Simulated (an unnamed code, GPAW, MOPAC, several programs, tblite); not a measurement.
What each method gives for ZrSSe (Janus 2H monolayer)

ZrSSe as a Janus 2H monolayer, relaxed with r2SCAN in the unnamed code, was computed with several methods. The sheet's in-plane cell has a = 3.643 Å, b = 3.643 Å (γ = 120.0°), and its outermost atoms lie 3.23 Å apart along the normal. Zr has 3 S at 2.58 Å and 3 Se at 2.72 Å; S has 3 Zr at 2.58 Å; Se has 3 Zr at 2.72 Å. Simulation only: spin-unpolarised, and no claim that this is the phase found in nature.

```yaml
crystal:
  lattice:
    - [3.64348, 0.00000, 0.00000]
    - [-1.82174, 3.15535, 0.00000]
    - [0.00000, 0.00000, 31.13415]
  atoms:
    - { symbol: Zr, position: [0.33333, 0.66667, 0.29157] }
    - { symbol: S, position: [0.66667, 0.33333, 0.33970] }
    - { symbol: Se, position: [0.66667, 0.33333, 0.23595] }
```
The sheet repeats along a and b alone.

Gaps and times are for a single point on this cell. Times are rough, from shared hosts (Arm Neoverse V1), and each method has its own mesh and cell size. PM7 (MOPAC): levels, charges or heat of formation failed a check of plausibility, so no values are given. PM6 (MOPAC), PM7 (MOPAC), GFN1-xTB (tblite), GFN2-xTB (tblite) treat a cluster of cells at its zone centre, which samples few k points: where these miss a band edge, the gap comes out too large for that reason alone. Gaps from k meshes are read at a limited set of points (mesh, symmetry points, PBE's band edges), so each method's own least gap may be somewhat smaller. xTB and the PM methods were fitted mostly to molecules, and can miss a solid's gap by electronvolts. Minimal bases can be far off for gaps. GLLB-SC's gap includes the derivative discontinuity. d marks a direct gap, i an indirect one (no mark: not told apart), a dash a value that wasn't computed or didn't pass its checks.

```
                              method              kind  gap (eV)  atoms computed  processor time
                   GFN1-xTB (tblite)     tight binding      0.90              27
                   GFN2-xTB (tblite)     tight binding      0.76              27
light PBE (260 eV and a coarse mesh)  light plane-wave    0.88 i               3           5.8 s
                         PM6 (MOPAC)    semi-empirical      3.66              27
                         PM7 (MOPAC)    semi-empirical         –              27
              PBE/single zeta (GPAW)       small basis    0.63 i               3
                                 PBE         semilocal    0.88 i               3            23 s
                              r2SCAN         semilocal    1.19 i               3            51 s
                      GLLB-SC (GPAW)   model potential      1.93               3
```

Against r2SCAN (1.19 eV) and with closed or daggered gaps left aside, the nearest gap at the points sampled is that of GFN1-xTB (tblite) (-0.29 eV) and the farthest that of PM6 (MOPAC) (+2.47 eV). r2SCAN is only a yardstick of convenience: semilocal gaps usually lie below measured ones, which GLLB-SC and hybrids aim to mend.

Spin-orbit coupling is left out.
